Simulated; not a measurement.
# O-17 NMR of the central transition in Li₂CO₃

Cell: a structure deposited in the COD, ions relaxed with PBE at fixed cell.

```cif
data_Li2CO3
_symmetry_space_group_name_H-M 'C2/c'
_symmetry_Int_Tables_number 15
_cell_length_a 8.3588
_cell_length_b 4.9738
_cell_length_c 6.1938
_cell_angle_alpha 90.000
_cell_angle_beta 114.789
_cell_angle_gamma 90.000
loop_
_atom_site_label
_atom_site_type_symbol
_atom_site_symmetry_multiplicity
_atom_site_Wyckoff_symbol
_atom_site_fract_x
_atom_site_fract_y
_atom_site_fract_z
Li Li 8 f 0.6973 0.9461 0.8346
C C 4 e 0.5000 0.5671 0.2500
O7 O 4 e 0.5000 0.8245 0.2500
O9 O 8 f 0.1474 0.9359 0.3132
```

One atom of each set is listed; the run and its k-mesh use a cell of 12 atoms with edges of 4.86, 4.86, 6.19 Å.

The numbers come from a DFT calculation (r2SCAN, plane waves and PAW, scalar-relativistic, 500 eV cutoff, Γ-centred 6×6×4 k-points, Fermi–Dirac smearing 0.02 eV).

O-17 has I = 5/2 and Q = -25.58 mb (Pyykkö 2018); at 11.7 T its Larmor frequency is ν₀ = 67.6 MHz. Only the quadrupole interaction is simulated: positions count from each site's isotropic chemical shift, and J coupling is left out, as are shift anisotropy and dipolar coupling, which fast spinning averages.

Question: What does the O-17 spectrum (fast magic-angle spinning) show for each site?

Answer: 

| site | first shell | C_Q (MHz) | η | P_Q (MHz) | δ_QIS (ppm) | breadth (kHz) |
| --- | --- | --- | --- | --- | --- | --- |
| O7 | 1 C at 1.28 Å, 2 Li at 1.89 Å; also 2 Li at 3.10 Å | 7.68 | 0.97 | 8.81 | -102 | 15.2 |
| O9 | 1 C at 1.30 Å, 3 Li at 1.94–2.02 Å; also 2 Li at 3.10–3.25 Å | -8.01 | 0.88 | 8.97 | -106 | 16.0 |

δ_QIS = −(ν_Q²/30ν₀²)[I(I+1) − 3/4](1 + η²/3) × 10⁶ ppm with ν_Q = 3|C_Q|/[2I(2I−1)]; it falls as 1/B₀² in ppm, and the breadth as 1/B₀ in kHz.

The broadest static pattern spans 53 kHz. The table holds for spinning faster than that; slower spinning leaves sidebands.

The largest force is 0.5 eV/Å, so the atoms aren't at the calculated equilibrium and relaxing them would move these values.

The run took 42 s of wall time (42 s of CPU time) and 0.79 GiB at its peak, on 1 thread of Arm Neoverse V2 (aarch64; 32 cores open to the job, memory cap 2.5 GiB, no GPU), a shared host with a load of 0.8 a core.
